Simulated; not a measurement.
These are results of an electronic-structure code, DFT PBE, scalar-relativistic, plane waves, PAW, and for the lanthanide a 4f-in-core norm-conserving potential, not measurements. All cells share a 770 eV cutoff and Γ-centred k meshes spaced at most about 0.3 Å⁻¹ (about 0.25 or finer for metals, 2π included). No spin polarisation.

Each guess is relaxed in cell and atoms at zero pressure, on a coarse mesh first where it starts far from rest and then on a converged one. The steps can't lower the symmetry of the start, but it can rise. Energies are static (0 K, no zero-point motion).

Two unrelaxed guesses for ErSi2:

A.

```yaml
crystal:
  lattice:
    - [3.71333, 0.00000, 0.00000]
    - [-1.85667, 3.21584, 0.00000]
    - [0.00000, 0.00000, 3.96225]
  atoms:
    - { symbol: Er, position: [0.00000, 0.00000, 0.00000] }
    - { symbol: Si, position: [0.33333, 0.66667, 0.50000] }
    - { symbol: Si, position: [0.66667, 0.33333, 0.50000] }
```

B.

```yaml
crystal:
  lattice:
    - [0.00000, 3.81552, 3.81552]
    - [3.81552, 0.00000, 3.81552]
    - [3.81552, 3.81552, 0.00000]
  atoms:
    - { symbol: Er, position: [0.50000, 0.50000, 0.50000] }
    - { symbol: Er, position: [0.75000, 0.75000, 0.75000] }
    - { symbol: Si, position: [0.12500, 0.12500, 0.12500] }
    - { symbol: Si, position: [0.62500, 0.12500, 0.12500] }
    - { symbol: Si, position: [0.12500, 0.12500, 0.62500] }
    - { symbol: Si, position: [0.12500, 0.62500, 0.12500] }
```

Question: Do they relax into the same structure? If not, which is lower?

Answer: No. A ends lower, by 184 meV/atom. A: P6/mmm at 15.8 Å³/atom → P6/mmm (AlB2 type) at 18.7 Å³/atom; B: Fd-3m at 18.5 Å³/atom → Fd-3m (cubic Laves (C15) type) at 17.5 Å³/atom. Counting Si atoms around Er (those within 1.25 times the shortest such distance or 1.15 times the sum of covalent radii, 1.27 where that leaves under three), the end of A and the end of B both have Er 12. The end of A holds Si–Si nets (shortest 2.36 Å); in the end of B the shortest Si–Si distance is 2.65 Å, near bonding range too. End of A. Conventional cell: a = 4.090 Å, c = 3.877 Å. Around Er lie 12 Si at 3.06 Å; Si is surrounded by 3 Si at 2.36 Å and 6 Er at 3.06 Å. End of B. Conventional cell: a = 7.484 Å. Er has 12 Si at 3.10 Å and 4 Er at 3.24 Å; around Si lie 6 Si at 2.65 Å and 6 Er at 3.10 Å.

Ends held by symmetry can be saddle points.

The lanthanide is trivalent by construction, without f bands, f moments or other valences.
